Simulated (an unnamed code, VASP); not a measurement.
AgI in VASP and in the unnamed code

The input INCAR:

```
SYSTEM = AgI
PREC     = Accurate       ! precision mode
ENCUT    = 520            ! plane-wave cutoff, eV
EDIFF    = 1E-6           ! SCF threshold, eV
ISMEAR   = -1             ! smearing method
SIGMA    = 0.02           ! smearing width, eV
LREAL    = .False.        ! projectors in reciprocal space
LASPH    = .True.         ! aspherical terms in the spheres
NELM     = 100            ! most SCF steps
ALGO     = Normal         ! electronic algorithm
ISIF     = 2              ! what is computed and relaxed
LWAVE    = .False.        ! write WAVECAR
LCHARG   = .False.        ! write CHGCAR
GGA      = PE             ! functional
NBANDS   = 16             ! bands
```

File KPOINTS:

```
Automatic mesh
0
Gamma
  6 6 6
  0 0 0
```

Contents of POSCAR:

```
AgI
1.0
    0.0000000000      3.2885749266      3.2885749266
    3.2063605535      0.0000000000      3.2885749266
    3.2063605535      3.2885749266      0.0000000000
Ag I
1 1
Direct
    0.0000000000      0.0000000000      0.0000000000
    0.2500000000      0.2500000000      0.2500000000
```

Input for the unnamed code:

```yaml
crystal:
  lattice:
    - [0.0, 3.2885749266, 3.2885749266]
    - [3.2063605535, 0.0, 3.2885749266]
    - [3.2063605535, 3.2885749266, 0.0]
  atoms:
    - { symbol: Ag, position: [0.0, 0.0, 0.0] }
    - { symbol: I, position: [0.25, 0.25, 0.25] }
kpoints:
  mp_grid: { grid: [6, 6, 6] }
  band_path:
    path:
      - [0.0, 0.0, 0.0]
      - [-0.5, -0.5, 0.0]
      - [-0.375, -0.375, 0.25]
      - [-0.375, 0.0, 0.375]
      - [0.0, 0.0, 0.5]
      - [-0.5, -0.25, 0.25]
    npoints: 1
hamiltonian:
  xc: pbe
scf:
  occupations: { method: fermi_dirac, width: 0.02 }
  n_extra_bands: 4
output:
  forces: true
  stress: true
  eigenvalues: true
  write_density: true
  write_potential: true
  elf: true
  volumetric_format: npy
```

Change from the starting cell: uniaxial_x strain -2.5%.

Alike in both runs: task single point; functional PBE; k mesh 6 × 6 × 6; occupations fermi-dirac, width 0.02 eV; no spin polarisation.

|  | VASP | unnamed code |
| --- | --- | --- |
| version | VASP 6.6.1 | unnamed code |
| potentials or method | VASP PAW PBE potentials, release 64 (Ag, I) | plane waves, PAW |
| plane-wave cutoff (eV) | 520 | 420 |
| valence electrons in the cell | 18 | 36 |

```csv
,VASP,unnamed code,unnamed code less VASP
gap on the k mesh at the Fermi level (eV),1.31,1.31,-0.003
pressure (GPa),1.4,1.4,+0.06
largest component of the traceless stress (GPa),0.08,0.08,-0.002
```

The functional is the same, so the differences come from potentials, cutoffs and numerics. The two sets of potentials don't hold the same shells in valence.

Caveats: spin-orbit coupling is left out, which moves the levels of the heavy elements.

Cost of the runs:

|  | VASP | unnamed code |
| --- | --- | --- |
| wall time | not given | 1.7 s |
| run on | 1 core | 2 threads |
| processor | AMD EPYC 7R13 (Zen 3) | not recorded |
| launch command | `mpirun -np 1 vasp_std > vasp.out` | `dft run input.yaml --threads 2 --pin off --max-ram 2211MiB --backend cpu --events-out ev --progress --plain --runs-dir out` |

Each time is that of a single run on a host shared with other jobs, which can slow it. A run may also have computed things that aren't shown. The unnamed code was a development build. These times show the scale of the cost.
